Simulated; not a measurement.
Input

```yaml
crystal:
  lattice:
    - [-1.6692729368, 1.3716946162, 1.2230683523]
    - [1.3716946162, -1.6692729368, 1.2230683523]
    - [3.0830375031, 3.0830375031, -1.7680835915]
  atoms:
    - { symbol: Mn, position: [0.9584481413, 0.0415518587, 0.0] }
    - { symbol: Mn, position: [0.7915518587, 0.2084481413, 0.5] }
hamiltonian:
  xc: blyp
  pseudopotentials:
    kind: paw
    paw:
      Mn: "pseudopotentials/Mn.paw"
basis:
  ecutwfc: 420
  fft_grid_basis: typed
kpoints:
  mp_grid: { grid: [18, 18, 9], shift: [0, 0, 0] }
magnetization:
  spin_polarized: false
scf:
  occupations: { method: fermi_dirac, width: 0.1 }
  lower_state_search: "off"
output:
  stress: true
```

Output

```
Engine: dft, x86_64-unknown-linux-gnu
Pseudopotentials: kind: paw
Pseudopotential: Mn, paw, valence charge 15, recommended cutoff 420 eV (normal) 
Functional definition: BLYP
  parameter beta = 0.0042
  parameter a = 0.04918
  parameter b = 0.132
  parameter c = 0.2533
  parameter d = 0.349
  exchange = b88_x(beta = beta)
  correlation = lyp_c(a = a, b = b, c = c, d = d)
Crystal: 2 atoms, lattice volume = 21.334 Å³
Basis set: ecut = 420 eV, 391 PW (Γ), exchange–correlation on 36×36×64 points (8 copies of the dense FFT grid, shifted against one another)
Bands: 19, of which v1, the nominal top of the filled ones, is band 15 counted from 1 (14 counted from 0)
Symmetry: 4 space group operations
Space group: C2/c (ITA 15), of the structure as read, at distance tolerance 2.8e-5 Å
k-points: 775 of 2916
Non-local potential: Mn, projectors of the file, l = 0: 3, l = 1: 2, l = 2: 3, l = 3: 1
PAW form: soft (Blöchl's): semilocal exchange-correlation on the pseudo side does not see the compensation charge
PAW frozen core: Mn, regenerated for the run's functional, and the local potential with it (the file was generated under x = pbe(κ = 0.804, μ = 0.2195149727645171), c = pbe(β = 0.06672455060314922))
PAW one-centre angular grid: Mn, 590 points (default); XC on 64 Gauss nodes
Initial density: superposition of atomic densities (neutral atoms: chi_scale 0, normalization atom), corrected by the library's trained network
Initial wavefunctions: pseudopotential atomic-orbital guess
Functional: x = b88, c = lyp
SCF iter   1: F=—  HF=-7812.096858 eV  |F-HF|=—  |Δ(HF+E_count)|=         —  Δρ=3.54e-2  dr2=1.98e-1  ethr=1.77e-3  ⟨swp⟩=3.9  Hψ=52288  notcnv=0
SCF iter   2: F=—  HF=-7812.060009 eV  |F-HF|=—  |Δ(HF+E_count)|=   3.68e-2  Δρ=1.28e-2  dr2=3.01e-2  ethr=6.60e-4  ⟨swp⟩=2.1  Hψ=23715  notcnv=0
SCF iter   3: F=—  HF=-7812.053642 eV  |F-HF|=—  |Δ(HF+E_count)|=   6.37e-3  Δρ=2.18e-3  dr2=7.79e-4  ethr=1.00e-4  ⟨swp⟩=2.0  Hψ=21111  notcnv=0
SCF iter   4: F=—  HF=-7812.053729 eV  |F-HF|=—  |Δ(HF+E_count)|=   8.62e-5  Δρ=7.04e-4  dr2=5.59e-5  ethr=2.60e-6  ⟨swp⟩=2.0  Hψ=21658  notcnv=0
SCF iter   5: F=—  HF=-7812.053734 eV  |F-HF|=—  |Δ(HF+E_count)|=   5.79e-6  Δρ=5.40e-5  dr2=4.52e-7  ethr=1.86e-7  ⟨swp⟩=2.0  Hψ=21839  notcnv=0
SCF iter   6: F=-7812.053734 eV  HF=-7812.053734 eV  |F-HF|=1.45e-8  |Δ(HF+E_count)|=   1.36e-8  Δρ=1.17e-5  dr2=2.00e-8  ethr=3.33e-10  ⟨swp⟩=4.9  Hψ=57321  notcnv=0
SCF 1 converged in 6 iterations: F = -7812.053734 eV  dr2 = 2.00e-8
SCF converged after 6 iterations
Free energy (F): -7812.053734 eV
Harris-Foulkes:  -7812.053734 eV  (|F-HF|=1.45e-8)
Internal energy: -7811.958272 eV  (E = F + TS)
E sigma→0 (E₀):  -7812.006003 eV
Entropy (-TS):   -0.095462 eV (-47.731 meV/atom)
Fermi energy:    20.852727 eV
--- Per-component energies (eV) ---
  E_band       = -292.795593
  E_kinetic    = 619.435163
  E_local      = -3117.766092  (includes V_loc(G=0)·N_el)
  E_nonlocal   = 472.801607
  E_hartree    = 1305.274977
  E_xc         = -228.114788
  E_vxc        = -291.724971  (∫ρ·V_xc dr)
  E_paw        = -2612.877242  (= ΣΔE_a)
  E_vpaw       = -586.081481  (= ΣTr[D̂ρ^β])
  E_aug_tail   = -0.000018  (compensation charges beyond the density's cutoff)
  E_ewald      = -4250.736643
  E_core_change = 0.024765  (= ΣΔE_core)
  E_smearing   = -0.095462  (= −TS)
  E_closure    = 0.000000  (closes the sum)
  Σ components = -7812.053734   (vs F -7812.053734, Δ=0.00e0)
--- Stress (GPa, compression-positive) ---
       11.305155       0.136788       0.019390
        0.136788      11.305155       0.019390
        0.019390       0.019390      11.235993
  P = ⅓ Tr σ = 11.2821 GPa (112.821 kbar)
```

Run time: the BLYP equation of state behind this (2 atoms in its input) took 5.3 s of wall time on 2 threads of Intel Xeon Platinum 8488C (Sapphire Rapids). The host was shared, and the program was a development build.
